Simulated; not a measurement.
# CuF: a single-point run

Wanted: a converged single-point run for CuF, and a check of what comes out. The structure is shown as the input types it. The cell is built on a prototype (zincblende) and needn't be the phase found in nature.

Computed with an electronic-structure code (density functional or hybrid calculation with the settings of its input, plane waves (as first typed), unless a step's input says otherwise).

## 1. The system as given

The structure is cubic, space group F-43m (No. 216). The conventional cell has a = 4.780 Å, b = 4.780 Å, c = 4.780 Å, α = 90.00°, β = 90.00°, γ = 90.00°. Around Cu (site symmetry -43m) lie 4 F at 2.07 Å. F (site symmetry -43m) is surrounded by 4 Cu at 2.07 Å.

Coordinates:

```cif
data_structure
_symmetry_space_group_name_H-M 'F-43m'
_symmetry_Int_Tables_number 216
_cell_length_a 4.7798
_cell_length_b 4.7798
_cell_length_c 4.7798
_cell_angle_alpha 90.000
_cell_angle_beta 90.000
_cell_angle_gamma 90.000
_cell_volume 109.20
loop_
_atom_site_label
_atom_site_type_symbol
_atom_site_symmetry_multiplicity
_atom_site_Wyckoff_symbol
_atom_site_fract_x
_atom_site_fract_y
_atom_site_fract_z
_atom_site_occupancy
Cu1 Cu 4 a 0.00000 0.00000 0.00000 1
F1 F 4 d 0.25000 0.25000 0.75000 1
```

## 2. Running it

Contents of input.yaml:

```yaml
crystal:
  lattice:
    - [0.0, 2.3899233667, 2.3899233667]
    - [2.3899233667, 0.0, 2.3899233667]
    - [2.3899233667, 2.3899233667, 0.0]
  atoms:
    - { symbol: Cu, position: [0.0, 0.0, 0.0] }
    - { symbol: F, position: [0.25, 0.25, 0.25] }
kpoints:
  mp_grid: { grid: [6, 6, 6] }
hamiltonian:
  xc: pbesol
scf:
  occupations: { method: cold, width: 4 }
  n_extra_bands: 4
output:
  forces: true
  stress: true
  eigenvalues: true
```

Run with:

```bash
dft run input.yaml --threads 4 --pin off --max-ram 3686MiB --backend cpu --events-out ev --progress --plain --runs-dir out
```

**Question.** How will this run end, and is anything wrong with its input?

The run converged and reported no error. That alone doesn't make the input a sound one.

Look at the input: scf.occupations.method is cold; scf.occupations.width is 4. A smearing this wide moves electrons out of filled levels into empty ones.

The test: set scf.occupations.method to fermi_dirac and scf.occupations.width to 0.02.

Of two timed runs behind this (inputs of 2 atoms), the shorter needed 1.5 s of wall time and the longer 1.8 s, on 4 threads (processor not recorded). Of these: PBEsol single point, 1.8 s. The program was a development build.
